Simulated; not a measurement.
**Field gradients at the nuclei in Mo3Se4**

The cell is a COD entry, ions relaxed with PBE at fixed cell.

```xyz
14
Lattice="4.7725 2.7554 3.7367 -4.7725 2.7554 3.7367 0.0000 -5.5108 3.7367" Properties=species:S:1:pos:R:3 pbc="T T T"
Mo   -0.9103   -1.2532    4.4210
Mo    1.5404   -0.1617    4.4210
Mo   -0.6302    1.4149    4.4210
Mo    0.9103    1.2532    6.7890
Mo   -1.5404    0.1617    6.7890
Mo    0.6302   -1.4149    6.7890
Se    1.2048   -2.7231    4.6865
Se    1.7559    2.4050    4.6865
Se   -2.9607    0.3181    4.6865
Se   -1.2048    2.7231    6.5235
Se   -1.7559   -2.4050    6.5235
Se    2.9607   -0.3181    6.5235
Se    0.0000    0.0000    2.3961
Se    0.0000    0.0000    8.8139
```

Sites (sets of like atoms) are named by element and the number of their first atom in this list.

All values are calculated (DFT, r2SCAN, plane waves and PAW (field gradients read without the response of the frozen cores, which leaves them typically 4 to 6 % off), scalar-relativistic, 500 eV cutoff, Γ-centred 5×5×5 k-points, Fermi–Dirac smearing 0.05 eV), not measured.

C_Q = eQV_zz/h, which is 24.18 MHz for Q = 1 b and V_zz = 10²¹ V/m²; η = (V_xx − V_yy)/V_zz. ν_Q = 3|C_Q|/[2I(2I − 1)].

⁹⁷Mo: I = 5/2, Q = 255.0 mb. Quadrupole moments are those of Pyykkö's year-2017 table.

| site | atoms (order as listed) | first shell | C_Q (MHz) | η | ν_Q (MHz) |
| --- | --- | --- | --- | --- | --- |
| Mo | 1, 2, 3, 4, 5, 6 | 5 Se at 2.54–2.61 Å; also 4 Mo at 2.68–2.83 Å | 20.8 | 0.58 | 3.12 |

Se has no stable isotope with a ground-state quadrupole moment in the table, so these sites are left out.

The largest force is 0.4 eV/Å, so the atoms aren't at the calculated equilibrium and relaxing them would move these values. The run finds no gap above 0.1 eV (a metal, or nearly one), so the gradients can move by 10 % or more with the k-mesh. Without spin–orbit coupling (the program notes it for Mo) the gradients can shift by some per cent, and by up to a factor of two, as the program warns.

Cost: the run behind this (14 atoms in its input) took 2 min on one thread of Intel Xeon Platinum 8259CL (Skylake/Cascade Lake), with a peak memory of 1.5 GiB. Launch command: `dft run input.yaml --threads 1 --pin off --max-ram 3072MiB --backend cpu --events-out ev --progress --plain --runs-dir out`. The host was shared with other jobs. The program was a development build.
